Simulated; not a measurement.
# Na3P: a single-point run

Aim: a sound single-point run of Na3P. The structure is shown as the input types it. The cell is built on a prototype (BiF3 type) and needn't be the phase found in nature.

Program: an electronic-structure code. Level of theory: density functional or hybrid calculation with the settings of its input, plane waves (as first typed). These are calculated values, not measurements.

2 further runs of the same task are left out: 1 for a known fault of the program, 1 that didn't finish.

### Step 1. The structure to begin with

The structure is cubic, space group Fm-3m (No. 225). Conventional cell: a = 6.916 Å, b = 6.916 Å, c = 6.916 Å, α = 90.00°, β = 90.00°, γ = 90.00°. Na (site symmetry -43m) has 4 Na at 2.99 Å and 4 P at 2.99 Å as nearest neighbours. Na (site symmetry m-3m) has 8 Na at 2.99 Å as nearest neighbours. P (site symmetry m-3m) has 8 Na at 2.99 Å as nearest neighbours.

Structure file:

```cif
data_structure
_symmetry_space_group_name_H-M 'P 1'
_symmetry_Int_Tables_number 1
_cell_length_a 4.8905
_cell_length_b 4.8905
_cell_length_c 4.8905
_cell_angle_alpha 60.000
_cell_angle_beta 60.000
_cell_angle_gamma 60.000
_cell_volume 82.71
loop_
_atom_site_label
_atom_site_type_symbol
_atom_site_fract_x
_atom_site_fract_y
_atom_site_fract_z
_atom_site_occupancy
Na1 Na 0.25000 0.25000 0.25000 1
Na2 Na 0.75000 0.75000 0.75000 1
Na3 Na 0.50000 0.50000 0.50000 1
P1 P 0.00000 0.00000 0.00000 1
```

### Step 2. Running it

Input file input.yaml:

```yaml
crystal:
  lattice:
    - [0.0, 3.4581219356, 3.4581219356]
    - [3.4581219356, 0.0, 3.4581219356]
    - [3.4581219356, 3.4581219356, 0.0]
  atoms:
    - { symbol: Na, position: [0.25, 0.25, 0.25] }
    - { symbol: Na, position: [0.75, 0.75, 0.75] }
    - { symbol: Na, position: [0.5, 0.5, 0.5] }
    - { symbol: P, position: [0.0, 0.0, 0.0] }
kpoints:
  mp_grid: { grid: [1, 1, 1] }
hamiltonian:
  xc: pbesol
scf:
  occupations: { method: fixed }
  n_extra_bands: 5
output:
  forces: true
  stress: true
  eigenvalues: true
```

Launch:

```sh
$ dft run input.yaml --threads 4 --pin off --max-ram 3686MiB --backend cpu --events-out ev --progress --plain --runs-dir out
```

What happens when this is run?

The program finished normally. Convergence says nothing about whether the input makes sense.

Look at the input: kpoints.mp_grid.grid is [1, 1, 1]. The zone is sampled at a single point, which suits only large cells or molecules.

The test: set kpoints.mp_grid.grid to [4, 4, 4].

Run times: of two timed runs behind this (inputs of 4 atoms), the shorter took 0.35 s of wall time and the longer 0.38 s, on 4 threads (processor not recorded). For example: PBEsol single point, 0.38 s. The program was a development build.
